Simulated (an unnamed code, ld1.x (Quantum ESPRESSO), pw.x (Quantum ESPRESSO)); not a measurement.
# Equation-of-state test of one ultrasoft potential (molybdenum (Mo))

```json
{
  "Element": "molybdenum",
  "Generator": "ld1.x (Quantum ESPRESSO) 7.5",
  "Type": "ultrasoft",
  "Functional": "PBE",
  "Relativity": "scalar-relativistic",
  "Frozen core": "[Ar] 3d10 4s2",
  "Valence charge": "12",
  "Reference configuration": "4p6 4d5 5s1 5p0",
  "Partial waves": "5s (bound): rcut 2.35, rcutus 2.95 bohr; 5s channel at 1.4 Ry: rcut 2.35, rcutus 2.95 bohr; 4p (bound): rcut 1.65, rcutus 1.75 bohr; 5p (bound, empty): rcut 1.65, rcutus 1.75 bohr; 4d (bound): rcut 2.45, rcutus 2.80 bohr; 4d channel at 2.35 Ry: rcut 2.45, rcutus 2.80 bohr",
  "Local potential": "all-electron potential smoothed inside 2.40 bohr (lloc = -2)",
  "Core correction": "Bessel-smoothed model core, default radius (core density twice the valence density)",
  "Augmentation charge": "PSQ, inside the norm-conserving radii"
}
```

Atomic tests: cutoffs needed: 25 Ry and 45 Ry (the cutoffs (Ry, on a coarse ladder) from which the occupation-weighted sum of valence levels, in a spherical-Bessel basis at the reference potential, stays within 10 and 1 mRy of its value at 400 Ry); ghost test: no extra level below or beside the all-electron valence levels (s, p, d, f tested) (spherical-Bessel basis up to 400 Ry, 20 bohr box); largest excitation error: -232 meV (all-electron minus pseudo) for 4p6 4d2 5s0 5p0, out of 7 test configurations.

Crystal test: fcc Mo in pw.x 7.5, no spin, 14³ k-points, Fermi–Dirac smearing 0.01 Ry, cutoffs 55/440 Ry. The reference is all-electron LAPW (unnamed code) with the same functional, mesh and smearing; V0 and B0 come from Birch–Murnaghan fits to the pressures at five volumes. Errors are pseudo minus all-electron; Δ is the rms difference of the E(V) curves that follow from these fits, minima aligned, over ±6 % about the mean V0. Mesh and smearing are coarse, so the numbers serve the comparison and aren't converged zero-temperature values; the lattice is a test structure that the element need not adopt.

| V (Å³/atom) | P all-electron (GPa) | P pseudo (GPa) |
| --- | --- | --- |
| 15.226 | 13.93 | 24.19 |
| 15.626 | 6.76 | 16.14 |
| 16.027 | 0.44 | 9.10 |
| 16.428 | -5.13 | 2.91 |
| 16.828 | -10.04 | -2.56 |

All-electron: a0 = 4.005 Å (V0 = 16.06 Å³/atom), B0 = 235.3 GPa.

Pseudopotential: mean pressure error (GPa): +8.77; a0 (Å): 4.052; a0 error (%): +1.18; B0 error (%): -4.1; Δ (meV/atom): 29.2. The largest radius (2.95 bohr) exceeds half the bond length (2.67 bohr), so the spheres overlap, which is one possible source of error among others. This is a poor potential for the solid.

Q: At the middle volume, how do free energy and pressure move when the wave cutoff is lowered (ecutrho held at 440 Ry)?

A:

```json
{"cutoff (Ry)": "25", "shift of F (meV/atom)": "+352.8", "shift of P (GPa)": "-12.34"}
{"cutoff (Ry)": "33", "shift of F (meV/atom)": "+73.8", "shift of P (GPa)": "-2.06"}
{"cutoff (Ry)": "44", "shift of F (meV/atom)": "+7.3", "shift of P (GPa)": "-0.62"}
```

The run at the middle volume (104 k-points, 8 iterations) took about 14 s on one core of a shared host (Neoverse-V1, 32 threads, 247 GiB, load 27).
